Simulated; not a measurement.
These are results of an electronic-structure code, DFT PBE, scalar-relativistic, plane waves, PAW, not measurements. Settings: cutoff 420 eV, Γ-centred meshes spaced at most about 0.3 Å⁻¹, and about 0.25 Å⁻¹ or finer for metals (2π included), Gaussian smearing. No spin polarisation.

Each guess is relaxed in cell and atoms at zero pressure, on a coarse mesh first where it starts far from rest and then on a converged one. The steps can't lower the symmetry of the start, but it can rise. Energies are static (0 K, no zero-point motion).

Two unrelaxed guesses for MgZn2TeSe2:

A.

```
CELL_PARAMETERS angstrom
4.19507 0.00000 0.00000
-2.09754 3.63304 0.00000
0.00000 0.00000 8.97628
ATOMIC_POSITIONS crystal
Mg 0.00000 0.00000 0.50000
Zn 0.66667 0.33333 0.24350
Zn 0.33333 0.66667 0.75650
Te 0.00000 0.00000 0.00000
Se 0.66667 0.33333 0.76252
Se 0.33333 0.66667 0.23748
```

B.

```
CELL_PARAMETERS angstrom
-2.24614 2.24614 5.94762
2.24614 -2.24614 5.94762
2.24614 2.24614 -5.94762
ATOMIC_POSITIONS crystal
Mg 0.50000 0.50000 0.00000
Zn 0.14772 0.14772 0.00000
Zn 0.85228 0.85228 0.00000
Te 0.00000 0.00000 0.00000
Se 0.75000 0.25000 0.50000
Se 0.25000 0.75000 0.50000
```

Task: Do they relax into the same structure? If not, which is lower?

Result: No. A ends lower, by 0.32 eV/atom. A: P-3m1 at 22.8 Å³/atom → P-3m1 at 21.5 Å³/atom; B: I4/mmm at 20.0 Å³/atom → I4/mmm at 27.2 Å³/atom. Counting Se or Te atoms around Mg and Zn (for each partner element, those within 1.25 times its shortest distance or 1.15 times the sum of covalent radii, where it is the nearest in units of that sum or under 1.3; the shortest distance is added where it exceeds 1.18 times the sum of covalent radii), the end of A has Mg 6, Zn 6 and the end of B has Mg 4 from 3.3 Å, Zn 5. End of A. Conventional cell: a = 3.911 Å, c = 9.726 Å. Mg is surrounded by 6 Se at 2.77 Å; Zn has 3 Se at 2.70 Å and 3 Te at 2.87 Å; Te has 6 Zn at 2.87 Å; Se is surrounded by 3 Zn at 2.70 Å and 3 Mg at 2.77 Å. End of B. Conventional cell: a = 4.718 Å, c = 14.646 Å. Around Mg lie 4 Te at 3.34 Å; around Zn lie 4 Se at 2.54 Å and 1 Te at 2.72 Å; Te is surrounded by 2 Zn at 2.72 Å and 4 Mg at 3.34 Å; around Se lie 4 Zn at 2.54 Å.

Ends held by symmetry can be saddle points. Neither end is the lowest form computed: that has space group I-4m2 (No. 119) and lies 217 meV/atom below the better end. Spin–orbit coupling, which can matter for Te, is left out. Some types were kept out of the candidates beforehand, so the set may lack a known form.
